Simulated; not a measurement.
Theory: DFT PBE, scalar-relativistic, plane waves, PAW. All cells share a 420 eV cutoff and Γ-centred k meshes spaced at most about 0.3 Å⁻¹ (about 0.25 or finer for metals, 2π included). No spin polarisation.

These are static total energies at zero pressure.

Question: Order these relaxed structures of Ta2NiP4 by energy, lowest first, with the energy over the lowest of them.
A.

```
CELL_PARAMETERS angstrom
3.32132 0.00000 0.00000
-1.66066 2.87635 0.00000
0.00000 0.00000 11.03617
ATOMIC_POSITIONS crystal
Ta 0.00000 0.00000 0.23918
Ta 0.00000 0.00000 0.76082
Ni 0.00000 0.00000 0.50000
P 0.66667 0.33333 0.38643
P 0.33333 0.66667 0.61357
P 0.33333 0.66667 0.91519
P 0.66667 0.33333 0.08481
```

B.

```
CELL_PARAMETERS angstrom
-2.96458 2.96458 3.20030
2.96458 -2.96458 3.20030
2.96458 2.96458 -3.20030
ATOMIC_POSITIONS crystal
Ta 0.75000 0.25000 0.50000
Ta 0.25000 0.75000 0.50000
Ni 0.00000 0.00000 0.00000
P 0.26471 0.26471 0.52943
P 0.26471 0.73529 0.00000
P 0.73529 0.73529 0.47057
P 0.73529 0.26471 0.00000
```

C.

```
CELL_PARAMETERS angstrom
-2.88252 2.88252 3.22126
2.88252 -2.88252 3.22126
2.88252 2.88252 -3.22126
ATOMIC_POSITIONS crystal
Ta 0.50000 0.00000 0.50000
Ta 0.00000 0.50000 0.50000
Ni 0.50000 0.50000 0.00000
P 0.50000 0.50000 0.50000
P 0.00000 0.00000 0.50000
P 0.50000 0.00000 0.00000
P 0.00000 0.50000 0.00000
```

Answer: A (0 meV/atom), C (310 meV/atom), B (457 meV/atom). Forms: A P-3m1; C I4/mmm; B I4/mmm. Counting P atoms around Ni and Ta (those within 1.25 times the shortest such distance or 1.15 times the sum of covalent radii): A has Ta 6, Ni 6; C has Ta 8, Ni 8; B has Ta 8, Ni 4. All come from invented guesses.

Spin–orbit coupling, which can matter for Ta, is left out. A magnetic state wasn't ruled out in cells without spin, among them P-3m1, I4/mmm at 15.3 Å³/atom, I4/mmm at 16.1 Å³/atom. Cells relaxed within their symmetry can be saddle points. Some candidate types were left out of the draw beforehand, so a known form may be missing.
